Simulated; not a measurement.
Notes on SrP

```
P Sr
1.0
     4.08810    7.21191    0.02595
    -4.02010    7.17266    0.02377
     0.00163    0.02153    6.22864
P Sr
6 6
Direct
  0.33938 0.32332 0.21487
  0.32492 0.32966 0.82862
  0.65302 0.66218 0.20022
  0.67701 0.67124 0.79586
  0.98808 0.00833 0.32440
  0.01546 0.00322 0.68838
  0.30088 0.69234 0.00452
  0.71630 0.97478 0.00188
  0.00271 0.30204 0.99266
  0.63134 0.36540 0.47518
  0.35501 0.00819 0.50936
  0.99341 0.61880 0.52210
```

Method: LDA, no spin polarisation; PAW, plane waves to 420 eV, 3×3×3 (shifted by 0.5, 0.5, 0 steps) mesh, fermi-dirac occupations (width 0.1 eV), atoms fixed.

Question: What does the stress say?

Answer: The pressure is -5.1 GPa (compression positive), so with the atoms held at these fractions the cell would first shrink; the forces are large, so a full relaxation may end otherwise. The principal stresses -6.4, -4.8, -4.2 GPa differ, so its shape would change too.

Question: Where is the largest force?

Answer: The largest is on P4: 1.05 eV/Å, components (-0.11, -0.59, 0.86). It makes 30° with the line to a nearest neighbour, P3 at 2.53 Å, pointing towards it.

Question: What is the band gap?

Answer: The gap on the k mesh is 0.80 eV; the mesh may miss the band edges, so the true gap of this level can be smaller.

Question: Is it stable against the elements?

Answer: -1.02 eV an atom against the elements' usual phases (free molecules for gases, crystals otherwise, with no correction for O₂ or N₂), so it is bound against them; other compounds may still compete. Relaxing would lower it.

Origin: a known structure type with other elements, at an estimated volume, so it need not be a known compound. Caveats: an odd or shifted mesh can miss the band edges, so this level's true gap may be smaller.

Cost: 29 s on 1 thread of Intel(R) Xeon(R) Platinum 8488C (Sapphire Rapids) (shared host), peak memory 0.6 GiB (start from a saved density). The time holds forces, stress, DOS, ELF.
